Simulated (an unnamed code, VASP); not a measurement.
# Two plane-wave programs on YN

```
Y N
1.0
     0.00000    2.63372    2.63372
     2.63372    0.00000    2.63372
     2.63372    2.63372    0.00000
Y N
1 1
Direct
  0.00000 0.00000 0.00000
  0.25000 0.25000 0.25000
```

The cell was built by a generator and needn't be a form met in nature.

Alike in both runs: task single point; functional PBEsol; k mesh 6 × 6 × 6; no spin polarisation.

```csv
,VASP,unnamed code
version,VASP 6.6.1,unnamed code
potentials or method,"VASP PAW PBE potentials, release 64 (Y_sv, N)","plane waves, PAW"
plane-wave cutoff (eV),520,420
occupations,"gaussian, width 0.01 eV",fixed
valence electrons in the cell,16,16
```

|  | VASP | unnamed code | unnamed code less VASP |
| --- | --- | --- | --- |
| gap on the k mesh at the Fermi level (eV) | 1.97 | 1.98 | +0.012 |
| pressure (GPa) | -2.8 | -2.7 | +0.12 |

Caveats: the PAW data sets were made with another functional, which shifts forces and pressure a little (VASP). As with any semilocal functional, this PBEsol gap is likely too small. A k mesh can miss the band edges.

Run times:

|  | VASP | unnamed code |
| --- | --- | --- |
| wall time | not given | 2.5 s |
| run on | 1 core | 4 threads |
| processor | AMD EPYC 9R45 (Zen 5) | not recorded |
| launch command | `mpirun -np 1 vasp_std > vasp.out` | `dft run input.yaml --threads 4 --pin off --max-ram 3686MiB --backend cpu --events-out ev --progress --plain --runs-dir out` |

Each run was timed once on a shared host, so it is rough. A run may also have computed things that aren't shown. The unnamed code was a development build.
